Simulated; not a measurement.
Theory: DFT PBE, scalar-relativistic, plane waves, PAW. All cells share a 420 eV cutoff and Γ-centred k meshes spaced about 0.3 Å⁻¹ or finer (0.25 for metals, 2π included). No spin polarisation.

These are static total energies at zero pressure.

Two relaxed structures of GeN:

A.

Space group P6_3/mmc (No. 194). a = 3.082 Å, b = 3.082 Å, c = 14.758 Å, α = 90.00°, β = 90.00°, γ = 120.00°
| atom | site | symmetry | x | y | z |
| --- | --- | --- | --- | --- | --- |
| Ge | 4f | 3m. | 0.3333 | 0.6667 | 0.3368 |
| N | 4f | 3m. | 0.6667 | 0.3333 | 0.3808 |

B.

Space group P-3m1 (No. 164). a = 3.091 Å, b = 3.091 Å, c = 7.859 Å, α = 90.00°, β = 90.00°, γ = 120.00°
```json
{"atom": "Ge", "site": "2c", "symmetry": "3m.", "x": "0.0000", "y": "0.0000", "z": "0.8382"}
{"atom": "N", "site": "2d", "symmetry": "3m.", "x": "0.6667", "y": "0.3333", "z": "0.7562"}
```

Question: Which would you expect to be lower, and how large is the difference?

Answer: A is lower, by 12 meV/atom. A has space group P6_3/mmc (No. 194), 15.2 Å³/atom and a gap of 0.90 eV on its mesh; B has space group P-3m1 (No. 164), 16.3 Å³/atom and a gap of 0.89 eV. A and B both hold Ge–Ge pairs. Even the lower one lies +0.17 eV/atom against the reference forms of the elements (uncorrected), so neither is stable at this level. In A, Ge is surrounded by 3 N at 1.89 Å and 1 Ge at 2.56 Å; N is surrounded by 3 Ge at 1.89 Å. In B, around Ge lie 3 N at 1.90 Å and 1 Ge at 2.54 Å; around N lie 3 Ge at 1.90 Å. Both come from trial cells of a structure search, whose lowest cell (Pnnm, 15.3 Å³/atom) lies 93 meV/atom below the lower of the two.

Weakly bound directions are ill-defined at this level, which has no dispersion term (P6_3/mmc, P-3m1), and this can change margins and order among such cells. Kohn–Sham gaps at this level usually fall short of measured ones. With atoms moved at random, A came back. B had no clear such test and can be a saddle point. Some types were kept out of the candidates beforehand, so the set may lack a known form.

Both cells are built from N–Ge–Ge–N layers with the same connectivity, like those in GaSe, and they differ by 12 meV/atom. Each Ge uses its four valence electrons in three Ge–N bonds and one Ge–Ge bond, while N keeps a lone pair facing the interlayer space. This closed-shell count accounts for the gap in both cells. The two halves of a layer are eclipsed about the Ge–Ge bond in A and staggered in B. Because stacking and interlayer spacing change as well, the preference for A can't be assigned to this twist; missing dispersion could contribute just as much. B's larger volume comes mainly from wider spacing between layers, not from longer bonds.

The cost relative to the elements probably reflects the very strong bond in N₂, which the Ge–N bonds of a Ge(III) nitride don't repay. Even the Pnnm cell, 93 meV/atom lower, stays above the elements on this uncorrected scale.

Time and hardware: 3 of the runs behind this (PBE cell relaxation; inputs of 4 to 8 atoms) took 18 s to 2.1 min of wall time each, on one thread of AMD EPYC 7R43 (Zen 3). Launch command: `dft run input.yaml --threads 1 --pin off --max-ram 2560MiB --backend cpu --events-out ev --progress --plain --runs-dir out`. The hosts were shared with other jobs. The program was a development build.
